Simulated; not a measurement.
**Levels of theory for B3SbN2 (ordering on zincblende)**

All numbers come from a plane-wave code. Simulation only: non-magnetic, and no claim that this is the phase found in nature.

Structure: B3SbN2 as one 6-atom ordering (P3m1) on the zincblende lattice (it has left that coordination), at its r2SCAN minimum. The symmetry is P3m1 (No. 156, trigonal); conventional cell a = 2.708 Å, c = 9.801 Å, 10.37 Å³ an atom. N has 4 B at 1.51–1.65 Å; N has 4 B at 1.56–1.64 Å; Sb has 1 B at 2.38 Å and 6 Sb at 2.71 Å; B has 4 N at 1.56–1.65 Å; B has 3 N at 1.64 Å and 1 Sb at 2.38 Å; B has 1 N at 1.51 Å.

```cif
data_structure
_symmetry_space_group_name_H-M 'P3m1'
_symmetry_Int_Tables_number 156
_cell_length_a 2.7079
_cell_length_b 2.7079
_cell_length_c 9.8006
_cell_angle_alpha 90.000
_cell_angle_beta 90.000
_cell_angle_gamma 120.000
_cell_volume 62.24
loop_
_atom_site_label
_atom_site_type_symbol
_atom_site_symmetry_multiplicity
_atom_site_Wyckoff_symbol
_atom_site_fract_x
_atom_site_fract_y
_atom_site_fract_z
_atom_site_occupancy
N1 N 1 a 0.00000 0.00000 0.06233 1
N2 N 1 b 0.33333 0.66667 0.27387 1
Sb1 Sb 1 c 0.66667 0.33333 0.56674 1
B1 B 1 b 0.33333 0.66667 0.11484 1
B2 B 1 c 0.66667 0.33333 0.32366 1
B3 B 1 a 0.00000 0.00000 0.90855 1
```

Relaxed lattice by functional, symmetry kept:

| functional | k mesh | a (Å) | c (Å) | volume (Å³/atom) |
| --- | --- | --- | --- | --- |
| PBE | 12×12×4 | 2.719 | 9.736 | 10.39 |
| r2SCAN | 12×12×4 | 2.708 | 9.801 | 10.37 |

Band edges at fixed r2SCAN geometry:

| level | k mesh | gap (eV) | kind | edges | least direct gap (eV) | rough cost |
| --- | --- | --- | --- | --- | --- | --- |
| PBE | 12×12×4 | none (overlap 3.87) | – | – | – | 17 core-seconds |
| PBE+SOC | 12×12×4 | none (overlap 3.87) | – | – | – | 90 core-seconds |
| r2SCAN | 12×12×4 | none (overlap 4.14) | – | – | – | 30 core-seconds |

All runs use a smearing of 0.02 eV.
Wave cutoffs: 420 eV, 500 eV (r2SCAN).
Points off the special ones are mesh points or PBE's searched band edges, reused at the other levels.
Costs come from shared machines and give only the order; PBE's includes the band path. The runs had 4 threads of Arm Neoverse V2, with other jobs on the host.

r2SCAN gives no gap: the lowest nominally empty band dips 4.14 eV below the top of the last filled one (its bottom at H–A (0.25 of the way from H), the top at Γ), so the cell is a metal or semimetal at this level. With PBE+SOC the bands overlap by 3.87 eV (counted from 1, band 34 peaks at Γ and band 35 bottoms out at H–A (0.25 of the way from H)): no gap.

No level opens a gap, but no hybrid is among them, and semilocal functionals can close a real gap.

Only the levels marked +SOC include spin-orbit coupling.
